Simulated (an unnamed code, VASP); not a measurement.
Given: the input of a run of the unnamed code on CuO.

File input.yaml:

```yaml
crystal:
  lattice:
    - [0.0, 2.32725273, 2.32725273]
    - [2.32725273, 0.0, 2.32725273]
    - [2.32725273, 2.32725273, 0.0]
  atoms:
    - { symbol: Cu, position: [0.0, 0.0, 0.0] }
    - { symbol: O, position: [0.25, 0.25, 0.25] }
hamiltonian:
  xc: pbe
  pseudopotentials: { kind: paw }
  dispersion: d3bj
kpoints:
  mp_grid: { grid: [10, 10, 10] }
scf:
  occupations: { method: fermi_dirac, width: 0.05 }
output:
  forces: true
  stress: true
  eigenvalues: true
relax:
  f_tol: 0.01
  max_steps: 40
  cell: { stress_tol: 0.05 }
```

Potentials or basis: unnamed-code PAW.

Launch:

```console
$ dft run input.yaml --threads 2 --pin off --max-ram 5632MiB --backend cpu --events-out ev --progress --plain --runs-dir out
```

Translate it to VASP 6.6.1. Potentials there: VASP PAW PBE potentials, release 64 (Cu, O).

As run (the cutoff follows the program's own potentials):

File INCAR:

```
SYSTEM = CuO
PREC = Accurate
ENCUT = 600
EDIFF = 1E-6
ISMEAR = -1
SIGMA = 0.05
LREAL = .False.
LASPH = .True.
NELM = 100
ALGO = Normal
ISIF = 3
LWAVE = .False.
LCHARG = .False.
GGA = PE
IVDW = 12
IBRION = 2
NSW = 60
EDIFFG = -0.01
```

KPOINTS

```
Automatic mesh
0
Gamma
  10 10 10
  0 0 0
```

File POSCAR:

```
CuO
1.0
    0.0000000000      2.3272527300      2.3272527300
    2.3272527300      0.0000000000      2.3272527300
    2.3272527300      2.3272527300      0.0000000000
Cu O
1 1
Direct
    0.0000000000      0.0000000000      0.0000000000
    0.2500000000      0.2500000000      0.2500000000
```

Potentials or basis: VASP PAW PBE potentials, release 64 (Cu, O).

Launch:

```console
$ cat potpaw_PBE.64/Cu/POTCAR potpaw_PBE.64/O/POTCAR > POTCAR
$ mpirun -np 1 vasp_std > vasp.out
```

Both were run:

|  | VASP | unnamed code | unnamed code less VASP |
| --- | --- | --- | --- |
| gap on the k mesh at the Fermi level, each at its own relaxed structure (eV) | none | none | - |
| relaxed volume (Å³/atom) | 11.33 | 11.29 | -0.041 |
| relaxed cell length with the largest relative difference (Å) | 3.176 | 3.172 | -0.0038 |
| energy change over the relaxation (meV/atom) | -54 | -57 | -3.5 |

A gap of «none» marks a metal or a gap that the smearing closes. The two sets of potentials don't hold the same shells in valence.

Caveats: an odd number of electrons without spin polarisation forces a metal; a magnetic or distorted state may lie lower; the run has no spin polarisation; semilocal functionals often make such compounds metallic where correlation or magnetic order opens a gap, which also shifts bond lengths; pairwise dispersion overbinds metals, which lowers pressure and volume; the plane-wave basis is chosen anew once the cell has moved, so the energies of steps on either side of that aren't comparable (unnamed code); the pressure holds a Pulay correction of +0.6 GPa for the finite cutoff (unnamed code).

Run times:

|  | unnamed code | VASP |
| --- | --- | --- |
| wall time | 9.9 s | not given |
| run on | 2 threads | 1 core |
| processor | Arm Neoverse V1 | AMD EPYC 9R45 (Zen 5) |
| launch command | `dft run input.yaml --threads 2 --pin off --max-ram 5632MiB --backend cpu --events-out ev --progress --plain --runs-dir out` | `mpirun -np 1 vasp_std > vasp.out` |

Each time is that of a single run on a host shared with other jobs, which can slow it. The unnamed code's time covers its whole relaxation, of 8 steps. The unnamed code was a development build.
